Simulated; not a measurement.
## linear Na chain: how converged is the conductance?

Wanted: the settings that a converged conductance needs.

Program: an electronic-structure code. Level of theory: DFT PBE, plane waves, PAW; relaxation of a chain's period, in the first sound run; inputs show where later runs differ. Results are calculated unless marked as measured.

**1. The structure**

The cell holds 1 atom: 1 Na. Cell: a = 7.500 Å, b = 7.500 Å, c = 3.088 Å, α = 90.0°, β = 90.0°, γ = 90.0°. Vacuum lies along a and b. The structure's axis is c.

Structure file:

```cif
data_structure
_symmetry_space_group_name_H-M 'P 1'
_symmetry_Int_Tables_number 1
_cell_length_a 7.5000
_cell_length_b 7.5000
_cell_length_c 3.0876
_cell_angle_alpha 90.000
_cell_angle_beta 90.000
_cell_angle_gamma 90.000
_cell_volume 173.68
loop_
_atom_site_label
_atom_site_type_symbol
_atom_site_fract_x
_atom_site_fract_y
_atom_site_fract_z
_atom_site_occupancy
Na1 Na 0.50000 0.50000 0.00000 1
```

**2. Relaxation of atoms and period**

Band widths follow the bond lengths, so the chain is relaxed first. The atoms and the third cell vector are free; the box across stays fixed as vacuum. Moments are seeded so that a magnetic state can form if it lies lower. A Fermi-Dirac smearing is set since the result may be a metal. The pressure printed is a third of the stress's trace over the whole box, vacuum included; only the stress along the axis is relaxed.

Contents of input.yaml:

```yaml
crystal:
  lattice:
    - [7.5, 0.0, 0.0]
    - [0.0, 7.5, 0.0]
    - [0.0, 0.0, 3.0876]
  atoms:
    - { symbol: Na, position: [0.5, 0.5, 0.0], spin: 0.5 }
magnetization:
  spin_polarized: true
kpoints:
  mp_grid: { grid: [1, 1, 26] }
scf:
  occupations: { method: fermi_dirac, width: 0.05 }
hamiltonian:
  xc: pbe
relax:
  cell: { fix: [a, b, alpha, beta, gamma] }
  max_steps: 60
```

Run with:

```
> dft run input.yaml --threads 4 --pin off --max-ram 8192MiB --backend cpu --events-out ev --progress --plain --runs-dir out
```

Numbers of over 12 decimals in the logs are rounded to 6 here.

The program printed:

```text
Engine: dft, x86_64-unknown-linux-gnu
Pseudopotentials: kind: paw
Pseudopotential: Na, paw, valence charge 9, recommended cutoff 420 eV (normal), Na.paw
Functional definition: PBE
  parameter kappa = 0.804
  parameter beta = 0.066725
  exchange = pbe_x(kappa = kappa, mu = beta*pi^2/3)
  correlation = pbe_c(beta = beta)
Crystal: 1 atoms, lattice volume = 173.678 Å³
Basis set: ecut = 420 eV, 3395 PW (Γ), exchange–correlation on 108×108×48 points (8 copies of the dense FFT grid, shifted against one another)
Bands: 9, of which v1, the nominal top of the filled ones, is band 5 counted from 1 (4 counted from 0)
Symmetry: 16 space group operations
Space group: P4/mmm (ITA 123), of the structure as read, at distance tolerance 5.6e-5 Å
Magnetic group: BNS 123.339 (UNI 999), of the structure as read, at distance tolerance 5.6e-5 Å
k-points: 14 of 26
Non-local potential: Na, projectors of the file, l = 0: 3, l = 1: 2, l = 2: 1
PAW form: soft (Blöchl's): semilocal exchange-correlation on the pseudo side does not see the compensation charge
PAW one-centre angular grid: Na, 110 points (default); XC on 64 Gauss nodes
Initial density: superposition of atomic densities (neutral atoms: chi_scale 0, normalization atom)
Starting moments: Σ|m| = 0.5 μB on 1 of 1 site
Initial wavefunctions: pseudopotential atomic-orbital guess
Functional: x = pbe(κ = 0.804, μ = 0.219515), c = pbe(β = 0.066725)
iter 1 solved again at ethr=1.01e-4 eV; its pass at ethr=3.10e-3 eV (dr2=9.09e-3 eV) is discarded
SCF iter   1: F=—  HF=-1485.818323 eV  |F-HF|=—  |Δ(HF+E_count)|=         —  Δρ=1.68e-2 (↑1.68e-2 ↓1.58e-2)  dr2=9.38e-3  dr2_m=4.23e-1  M=0.015 μB ∫|m|=0.032 μB  β_m=0.30  ethr=1.01e-4  ⟨swp⟩=1.1  Hψ=2021  notcnv=0
preconditioner: auto → none  [insulator: Δε(μ)=0.205 eV  Ē_g=4.126 eV  σ=0.050 eV  W_gap=0.77  n_scr=8 (ndim 8)  ℏωp=2.8 eV  f_vac=0.529  D(μ)=0.36/eV (n_scr^D=0)  ε∞_Penn≈1.5]
SCF iter   2: F=—  HF=-1485.868448 eV  |F-HF|=—  |Δ(HF+E_count)|=   5.01e-2  Δρ=1.18e-2 (↑1.18e-2 ↓1.14e-2)  dr2=4.63e-3  dr2_m=2.14e-1  M=0.011 μB ∫|m|=0.023 μB  β_m=0.30  ethr=1.01e-4  ⟨swp⟩=2.5  Hψ=379  notcnv=0
SCF iter   3: F=—  HF=-1485.895739 eV  |F-HF|=—  |Δ(HF+E_count)|=   2.73e-2  Δρ=8.40e-3 (↑8.12e-3 ↓8.40e-3)  dr2=1.22e-4  dr2_m=1.09e-1  M=0.007 μB ∫|m|=0.017 μB  β_m=0.30  ethr=5.15e-5  ⟨swp⟩=2.0  Hψ=433  notcnv=0
SCF iter   4: F=—  HF=-1485.907958 eV  |F-HF|=—  |Δ(HF+E_count)|=   1.22e-2  Δρ=5.91e-3 (↑5.87e-3 ↓5.91e-3)  dr2=7.17e-6  dr2_m=5.52e-2  M=0.005 μB ∫|m|=0.012 μB  β_m=0.30  ethr=1.36e-6  ⟨swp⟩=2.0  Hψ=366  notcnv=0
SCF iter   5: F=—  HF=-1485.914122 eV  |F-HF|=—  |Δ(HF+E_count)|=   6.16e-3  Δρ=4.20e-3 (↑4.20e-3 ↓4.19e-3)  dr2=1.98e-6  dr2_m=2.80e-2  M=0.004 μB ∫|m|=0.009 μB  β_m=0.30  ethr=7.96e-8  ⟨swp⟩=2.0  Hψ=381  notcnv=0
SCF iter   6: F=—  HF=-1485.917242 eV  |F-HF|=—  |Δ(HF+E_count)|=   3.12e-3  Δρ=2.99e-3 (↑2.99e-3 ↓2.99e-3)  dr2=1.75e-8  dr2_m=1.43e-2  M=0.003 μB ∫|m|=0.007 μB  β_m=0.30  ethr=2.20e-8  ⟨swp⟩=2.2  Hψ=386  notcnv=0
Mixer restart at iter 6: flushing history
spin-set hold released at iteration 6 (site moments contracting): the magnetisation degrees of freedom join the quasi-Newton model from the next iteration; the mixer history was flushed
SCF iter   7: F=—  HF=-1485.918821 eV  |F-HF|=—  |Δ(HF+E_count)|=   1.58e-3  Δρ=2.14e-3 (↑2.14e-3 ↓2.14e-3)  dr2=7.89e-9  dr2_m=7.26e-3  M=0.002 μB ∫|m|=0.005 μB  β_m=0.65  ethr=1.94e-10  ⟨swp⟩=3.0  Hψ=507  notcnv=0
SCF iter   8: F=—  HF=-1485.920456 eV  |F-HF|=—  |Δ(HF+E_count)|=   1.63e-3  Δρ=2.37e-5 (↑2.37e-5 ↓2.34e-5)  dr2=2.85e-9  dr2_m=8.82e-7  M=0.000 μB ∫|m|=0.000 μB  β_m=0.82  ethr=8.76e-11  ⟨swp⟩=4.7  Hψ=636  notcnv=0
SCF iter   9: F=—  HF=-1485.920457 eV  |F-HF|=—  |Δ(HF+E_count)|=   9.64e-7  Δρ=5.74e-6 (↑5.31e-6 ↓5.74e-6)  dr2=6.69e-10  dr2_m=4.84e-8  M=0.000 μB ∫|m|=0.000 μB  β_m=0.91  ethr=3.16e-11  ⟨swp⟩=3.6  Hψ=637  notcnv=0
SCF iter  10: F=—  HF=-1485.920457 eV  |F-HF|=—  |Δ(HF+E_count)|=   1.40e-7  Δρ=7.43e-7 (↑7.43e-7 ↓6.23e-7)  dr2=1.14e-9  dr2_m=1.64e-10  M=0.000 μB ∫|m|=0.000 μB  β_m=0.77  ethr=7.43e-12  ⟨swp⟩=3.5  Hψ=631  notcnv=0
SCF iter  11: F=—  HF=-1485.920457 eV  |F-HF|=—  |Δ(HF+E_count)|=  4.57e-10  Δρ=2.40e-7 (↑2.31e-7 ↓2.40e-7)  dr2=3.94e-12  dr2_m=8.67e-11  M=0.000 μB ∫|m|=0.000 μB  β_m=0.88  ethr=7.43e-12  ⟨swp⟩=3.0  Hψ=591  notcnv=0
SCF iter  12: F=-1485.920457 eV  HF=-1485.920457 eV  |F-HF|=2.25e-11  |Δ(HF+E_count)|=   1.73e-9  Δρ=2.15e-8 (↑2.06e-8 ↓2.15e-8)  dr2=9.14e-15  dr2_m=7.00e-13  M=0.000 μB ∫|m|=0.000 μB  ethr=1.00e-12  ⟨swp⟩=2.5  Hψ=506  notcnv=0
WARN: the starting moments were not kept: the SCF closed with an absolute magnetisation of 1.1e-6 μB, where they sum to 0.5 μB in size (1 site). That is at most 0.1 of that sum. Measured as dr2_m measures the in/out step, that magnetisation stands 1.2e-13 eV from none, at or under the dr2_threshold of 1.0e-7 eV: it is no larger than a step whose dr2_m would equal this threshold. The system may hold no moment; this SC [...]
SCF 1 converged in 12 iterations: F = -1485.920457 eV  dr2 = 9.14e-15
  greatest PAW one-centre occupation: 0.999 electrons in one spin orbital (limit 2), on the Na atom at site 0 (counted from 0), in its partial waves of l = 0
relax step   1: F+E_penalty+E_count = -1485.92045711 eV  Δ(F+E_penalty+E_count) = +0.000e0 eV  max|allowed force component| = 0.000e0 eV/Å  Δτ_max = 0.0000 Å  P = -0.059 GPa  Ω = 173.678 Å³  fix = [a, b, alpha, beta, gamma]  reactions: a -0.377, b -0.377 GPa  (12 SCF iters, dr2 threshold 1.00e-7 eV, accepted)
Crystal: 1 atoms, lattice volume = 175.344 Å³
Basis set: ecut = 420 eV, 3435 PW (Γ), exchange–correlation on 108×108×48 points (8 copies of the dense FFT grid, shifted against one another)
Initial density: handed on by an earlier stage of this run
Starting moments: Σ|m| = 0.5 μB on 1 of 1 site; this step starts from the density that it was given
Initial wavefunctions: those handed on with the density
iter 1 solved again at ethr=8.76e-8 eV; its pass at ethr=3.10e-3 eV (dr2=7.88e-6 eV) is discarded
SCF iter   1: F=—  HF=-1485.926026 eV  |F-HF|=—  |Δ(HF+E_count)|=         —  Δρ=1.51e-4 (↑1.51e-4 ↓1.38e-4)  dr2=5.59e-6  dr2_m=3.31e-5  M=-0.000 μB ∫|m|=0.001 μB  β_m=0.30  ethr=8.76e-8  ⟨swp⟩=3.2  Hψ=2247  notcnv=0
preconditioner: auto → none  [insulator: Δε(μ)=0.297 eV  Ē_g=4.081 eV  σ=0.050 eV  W_gap=0.90  n_scr=8 (ndim 8)  ℏωp=2.8 eV  f_vac=0.553  D(μ)=0.28/eV (n_scr^D=0)  ε∞_Penn≈1.5]
[...]
iter 1 solved again at ethr=2.17e-6 eV; its pass at ethr=3.10e-3 eV (dr2=1.95e-4 eV) is discarded
SCF iter   1: F=—  HF=-1485.938640 eV  |F-HF|=—  |Δ(HF+E_count)|=         —  Δρ=1.16e-4 (↑1.16e-4 ↓1.16e-4)  dr2=1.82e-4  dr2_m=1.12e-12  M=-0.000 μB ∫|m|=0.000 μB  β_m=0.30  ethr=2.17e-6  ⟨swp⟩=2.2  Hψ=2230  notcnv=0
preconditioner: auto → none  [insulator: Δε(μ)=0.256 eV  Ē_g=3.830 eV  σ=0.050 eV  W_gap=0.86  n_scr=8 (ndim 8)  ℏωp=2.7 eV  f_vac=0.540  D(μ)=0.41/eV (n_scr^D=0)  ε∞_Penn≈1.5]
SCF iter   2: F=—  HF=-1485.939566 eV  |F-HF|=—  |Δ(HF+E_count)|=   9.26e-4  Δρ=7.61e-5 (↑7.61e-5 ↓7.61e-5)  dr2=1.10e-5  dr2_m=6.97e-13  M=-0.000 μB ∫|m|=0.000 μB  β_m=0.34  ethr=2.02e-6  ⟨swp⟩=1.9  Hψ=358  notcnv=0
SCF iter   3: F=—  HF=-1485.942371 eV  |F-HF|=—  |Δ(HF+E_count)|=   2.80e-3  Δρ=4.71e-5 (↑4.71e-5 ↓4.71e-5)  dr2=1.10e-5  dr2_m=3.78e-13  M=-0.000 μB ∫|m|=0.000 μB  β_m=0.49  ethr=1.22e-7  ⟨swp⟩=2.4  Hψ=372  notcnv=0
SCF iter   4: F=—  HF=-1485.945039 eV  |F-HF|=—  |Δ(HF+E_count)|=   2.67e-3  Δρ=2.67e-5 (↑2.67e-5 ↓2.66e-5)  dr2=1.48e-5  dr2_m=1.80e-13  M=-0.000 μB ∫|m|=0.000 μB  β_m=0.75  ethr=1.22e-7  ⟨swp⟩=2.3  Hψ=368  notcnv=0
SCF iter   5: F=—  HF=-1485.946833 eV  |F-HF|=—  |Δ(HF+E_count)|=   1.79e-3  Δρ=1.03e-5 (↑1.03e-5 ↓1.03e-5)  dr2=5.87e-6  dr2_m=6.89e-14  M=-0.000 μB ∫|m|=0.000 μB  β_m=0.87  ethr=1.22e-7  ⟨swp⟩=2.1  Hψ=364  notcnv=0
SCF iter   6: F=—  HF=-1485.947088 eV  |F-HF|=—  |Δ(HF+E_count)|=   2.54e-4  Δρ=4.50e-6 (↑4.50e-6 ↓4.49e-6)  dr2=1.44e-6  dr2_m=3.63e-15  M=-0.000 μB ∫|m|=0.000 μB  β_m=0.82  ethr=6.53e-8  ⟨swp⟩=1.9  Hψ=332  notcnv=0
SCF iter   7: F=—  HF=-1485.947092 eV  |F-HF|=—  |Δ(HF+E_count)|=   4.59e-6  Δρ=2.53e-6 (↑2.53e-6 ↓2.53e-6)  dr2=4.37e-7  dr2_m=1.56e-14  M=-0.000 μB ∫|m|=0.000 μB  β_m=0.91  ethr=1.60e-8  ⟨swp⟩=1.6  Hψ=270  notcnv=0
SCF iter   8: F=—  HF=-1485.947093 eV  |F-HF|=—  |Δ(HF+E_count)|=   7.51e-7  Δρ=9.19e-7 (↑9.19e-7 ↓9.17e-7)  dr2=4.26e-8  dr2_m=7.27e-15  M=-0.000 μB ∫|m|=0.000 μB  β_m=0.95  ethr=4.85e-9  ⟨swp⟩=1.6  Hψ=270  notcnv=0
SCF iter   9: F=—  HF=-1485.947093 eV  |F-HF|=—  |Δ(HF+E_count)|=   1.32e-7  Δρ=2.79e-7 (↑2.79e-7 ↓2.79e-7)  dr2=5.86e-9  dr2_m=1.16e-15  M=-0.000 μB ∫|m|=0.000 μB  β_m=0.98  ethr=4.73e-10  ⟨swp⟩=1.7  Hψ=272  notcnv=0
SCF iter  10: F=—  HF=-1485.947093 eV  |F-HF|=—  |Δ(HF+E_count)|=   2.85e-8  Δρ=1.68e-7 (↑1.68e-7 ↓1.68e-7)  dr2=2.04e-9  dr2_m=4.83e-17  M=-0.000 μB ∫|m|=0.000 μB  β_m=0.99  ethr=6.52e-11  ⟨swp⟩=1.6  Hψ=270  notcnv=0
SCF iter  11: F=—  HF=-1485.947093 eV  |F-HF|=—  |Δ(HF+E_count)|=   2.89e-9  Δρ=1.21e-8 (↑1.21e-8 ↓1.20e-8)  dr2=1.22e-11  dr2_m=3.99e-18  M=-0.000 μB ∫|m|=0.000 μB  β_m=0.94  ethr=2.27e-11  ⟨swp⟩=1.6  Hψ=270  notcnv=0
SCF iter  12: F=—  HF=-1485.947181 eV  |F-HF|=—  |Δ(HF+E_count)|=   8.81e-5  Δρ=3.36e-7 (↑3.36e-7 ↓3.36e-7)  dr2=3.71e-9  dr2_m=3.70e-19  M=-0.000 μB ∫|m|=0.000 μB  β_m=0.94  ethr=1.00e-12  ⟨swp⟩=6.8  Hψ=920  notcnv=0
SCF iter  13: F=—  HF=-1485.947181 eV  |F-HF|=—  |Δ(HF+E_count)|=  7.87e-10  Δρ=3.34e-7 (↑3.34e-7 ↓3.34e-7)  dr2=3.69e-9  dr2_m=1.20e-18  M=-0.000 μB ∫|m|=0.000 μB  β_m=0.60  ethr=1.00e-12  ⟨swp⟩=1.5  Hψ=266  notcnv=0
SCF iter  14: F=—  HF=-1485.947181 eV  |F-HF|=—  |Δ(HF+E_count)|=   4.55e-9  Δρ=3.28e-7 (↑3.27e-7 ↓3.28e-7)  dr2=3.57e-9  dr2_m=5.58e-18  M=-0.000 μB ∫|m|=0.000 μB  β_m=0.39  ethr=1.00e-12  ⟨swp⟩=1.6  Hψ=270  notcnv=0
SCF iter  15: F=—  HF=-1485.947181 eV  |F-HF|=—  |Δ(HF+E_count)|=   6.60e-9  Δρ=3.39e-7 (↑3.39e-7 ↓3.39e-7)  dr2=3.81e-9  dr2_m=3.13e-18  M=-0.000 μB ∫|m|=0.000 μB  β_m=0.21  ethr=1.00e-12  ⟨swp⟩=1.6  Hψ=270  notcnv=0
SCF iter  16: F=—  HF=-1485.947181 eV  |F-HF|=—  |Δ(HF+E_count)|=   6.08e-8  Δρ=2.08e-7 (↑2.08e-7 ↓2.08e-7)  dr2=1.44e-9  dr2_m=9.36e-17  M=-0.000 μB ∫|m|=0.000 μB  β_m=0.27  ethr=1.00e-12  ⟨swp⟩=2.4  Hψ=294  notcnv=0
SCF iter  17: F=—  HF=-1485.947181 eV  |F-HF|=—  |Δ(HF+E_count)|=   6.31e-9  Δρ=1.89e-7 (↑1.89e-7 ↓1.89e-7)  dr2=1.16e-9  dr2_m=8.15e-17  M=-0.000 μB ∫|m|=0.000 μB  β_m=0.37  ethr=1.00e-12  ⟨swp⟩=1.6  Hψ=270  notcnv=0
SCF iter  18: F=—  HF=-1485.947181 eV  |F-HF|=—  |Δ(HF+E_count)|=   1.94e-8  Δρ=1.13e-7 (↑1.13e-7 ↓1.13e-7)  dr2=4.19e-10  dr2_m=1.09e-16  M=-0.000 μB ∫|m|=0.000 μB  β_m=0.68  ethr=1.00e-12  ⟨swp⟩=2.0  Hψ=280  notcnv=0
SCF iter  19: F=-1485.947181 eV  HF=-1485.947181 eV  |F-HF|=1.87e-10  |Δ(HF+E_count)|=   1.11e-8  Δρ=6.65e-9 (↑6.65e-9 ↓6.63e-9)  dr2=1.97e-13  dr2_m=3.14e-17  M=0.000 μB ∫|m|=0.000 μB  ethr=1.00e-12  ⟨swp⟩=3.3  Hψ=914  notcnv=0
the starting moments were not kept: the SCF closed with an absolute magnetisation of 2.5e-9 μB, where they sum to 0.5 μB in size (1 site). That is at most 0.1 of that sum. Measured as dr2_m measures the in/out step, that magnetisation stands 8.4e-19 eV from none, at or under the dr2_threshold of 1.0e-11 eV: it is no larger than a step whose dr2_m would equal this threshold.
SCF 6 converged in 19 iterations: F = -1485.947181 eV  dr2 = 1.97e-13
relax step   6: F+E_penalty+E_count = -1485.94718147 eV  Δ(F+E_penalty+E_count) = -2.376e-4 eV  max|allowed force component| = 0.000e0 eV/Å  Δτ_max = 0.0000 Å  P = -0.236 GPa  Ω = 189.541 Å³  fix = [a, b, alpha, beta, gamma]  reactions: a -0.359, b -0.359 GPa  stress off target by 1.18e-2 GPa on what of the cell is left free  SCF on the basis re-selected at this cell (its energy is not comparable with the rows above)  (19 SCF iters)
basis re-selected at this cell: Δ(F+E_penalty+E_count) = -2.376e-4 eV, ΔP = +0.004 GPa vs the last step (what re-selecting the basis moved, of the pressure what is left beyond the Pulay correction that the steps carried, after the strain that the cell walked since its last selection, with what the two solves' SCF thresholds leave and, on support functions, any second-order correction that the steps lacked; it is no measure of the basis error at this ecutwfc). This SCF's stress stands 1.18e-2 GPa from its target on what of the cell is left free (relax.cell.stress_tol is 5.00e-2 GPa) and its largest allowed force component is 0.00e0 eV/Å (relax.f_tol is 1.00e-2 eV/Å): [rest of the remark cut]
SCF converged after 19 iterations
Magnetization: 0.0000 μB (4.5000 up, 4.5000 down)
Absolute magnetization: 0.0000 μB (∫|ρ↑−ρ↓|, with the PAW one-centre terms)
Spin contamination: 0.0000 ħ² per cell (⟨S²⟩ above its minimum at these occupations)
Per-site moments (μB) at R_I (Å): [(3.434774072676941e-10, 1.389966)]
Free energy (F): -1485.947181 eV
Harris-Foulkes:  -1485.947181 eV  (|F-HF|=1.87e-10)
Internal energy: -1485.943128 eV  (E = F + TS)
E sigma→0 (E₀):  -1485.945155 eV
Entropy (-TS):   -0.004054 eV (-4.054 meV/atom)
Fermi energy:    -2.214252 eV
--- Per-component energies (eV) ---
  E_band       = -279.715680
  E_kinetic    = 119.350082
  E_local      = -1979.769375  (includes V_loc(G=0)·N_el)
  E_nonlocal   = 115.023983
  E_hartree    = 776.922697
  E_xc         = -37.435591
  E_vxc        = -48.057184  (∫ρ·V_xc dr)
  E_paw        = -263.225140  (= ΣΔE_a)
  E_vpaw       = -40.108540  (= ΣTr[D̂ρ^β])
  E_aug_tail   = -0.000032  (compensation charges beyond the density's cutoff)
  E_ewald      = -216.809753
  E_smearing   = -0.004054  (= −TS)
  E_closure    = -0.000000  (closes the sum)
  Σ components = -1485.947181   (vs F -1485.947181, Δ=0.00e0)
--- Forces (eV/Å), atoms counted from 1 ---
  atom   1  Na    -0.00000000    -0.00000000    -0.00000000
  max |Σ_I F_I| component: 6.31e-29 eV/Å
--- Stress (GPa, compression-positive) ---
       -0.359217       0.000000      -0.000000
        0.000000      -0.359217       0.000000
       -0.000000       0.000000       0.011793
  P = ⅓ Tr σ = -0.2355 GPa (-2.355 kbar)
--- Relaxed structure (5 steps of the walk, 5 accepted, 1 SCFs on fresh bases) ---
  F+E_penalty+E_count = -1485.94718147 eV   max|allowed force component| = 0.000e0 eV/Å   (the final SCF, on the basis selected at the relaxed cell)
  cell:  # Å, volume = 189.5408 Å³
    - [7.5, 0.0, 0.0]
    - [0.0, 7.5, 0.0]
    - [0.0, 0.0, 3.369613]
  atoms:
    - { symbol: Na, position: [0.5, 0.5, 0.0] }
```

It took 2.1 s on 4 threads of AMD EPYC 9R45, shared host; peak memory 0.51 GiB; 7.3 s of CPU time.

Step by step:

```csv
step,energy less that of the first step (eV),largest force component (eV/Å),pressure (GPa),volume (Å³)
1,0.0000,0.0000,-0.06,173.68
2,-0.0056,0.0000,-0.08,175.34
3,-0.0233,0.0000,-0.18,183.81
4,-0.0264,0.0000,-0.23,188.57
5,-0.0265,0.0000,-0.24,189.54
6*,-0.0267,0.0000,-0.24,189.54
```

Relaxation steps marked * repeat the geometry before them on a plane-wave basis chosen anew for their cell, so energy and pressure can jump there.

```csv
cell as run,before,after,change
c (Å),3.088,3.370,+9.1 %
```

Final coordinates:

```xyz
1
Lattice="7.5000 0.0000 0.0000 0.0000 7.5000 0.0000 0.0000 0.0000 3.3696" Properties=species:S:1:pos:R:3
Na    3.7500    3.7500    0.0000
```

This step gave:

* energy at zero smearing: -1485.9452 eV
* cell length along the wire: 3.370 Å

The cell's length comes to 3.370 Å with no moment.

[end of part 1 of 4]

[Logs are printed without paths, hosts, clocks, repeated set-up lines and the standing remarks that a program may print on its own settings, such as how far it seeks lower states.]

[Hosts, paths, dates, database ids (printed as entryN), source tags and the programs' standing remarks are cut or masked in the printed files.]
